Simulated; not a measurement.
# How far is this Al₂Ga₃P₅ from the hull?

The calculation used DFT PBE, scalar-relativistic, plane waves, PAW. All cells share a 420 eV cutoff and Γ-centred k meshes spaced at most about 0.3 Å⁻¹ (2π included). No spin polarisation.

Formation energies are uncorrected and refer to the elements' standard structures at the same level. The references include black phosphorus.

All energies are static (0 K, no zero-point motion). The reference form of P is held partly by dispersion forces, which this level lacks.

The competitors are the elements and 5 reference phases of this chemical system (from databases or known types: Al3Ga, AlGa3, AlGaP2, AlP, GaP), relaxed at the same level; other known phases may be missing.

The candidate was reached from: Al and Ga ordered on zinc blende sites.

```
CELL_PARAMETERS angstrom
-1.94702 1.94702 13.76704
1.94702 -1.94702 13.76704
1.94702 1.94702 -13.76704
ATOMIC_POSITIONS crystal
Al 0.70000 0.70000 0.00000
Al 0.30000 0.30000 0.00000
Ga 0.90002 0.90002 0.00000
Ga 0.50000 0.50000 0.00000
Ga 0.09999 0.09999 0.00000
P 0.25000 0.75000 0.50000
P 0.84979 0.34979 0.50000
P 0.45002 0.95002 0.50000
P 0.04998 0.54998 0.50000
P 0.65021 0.15021 0.50000
```

The lowest competing mixture at this composition:

| phase | space group | source | share of atoms | ΔE_f (eV/atom) |
| --- | --- | --- | --- | --- |
| AlP | F-43m (No. 216) | Materials Project | 0.4000 | -0.633 |
| GaP | F-43m (No. 216) | Materials Project | 0.6000 | -0.432 |

Problem. What are the hull's energy here, the candidate's formation energy and its margin?

Solution. The hull lies at -0.512 eV/atom, the weighted sum of the last column. The candidate has -0.512 eV/atom, which is level with it within the noise. The candidate matches no cell in the subsets of the Crystallography Open Database and the Materials Project at hand.
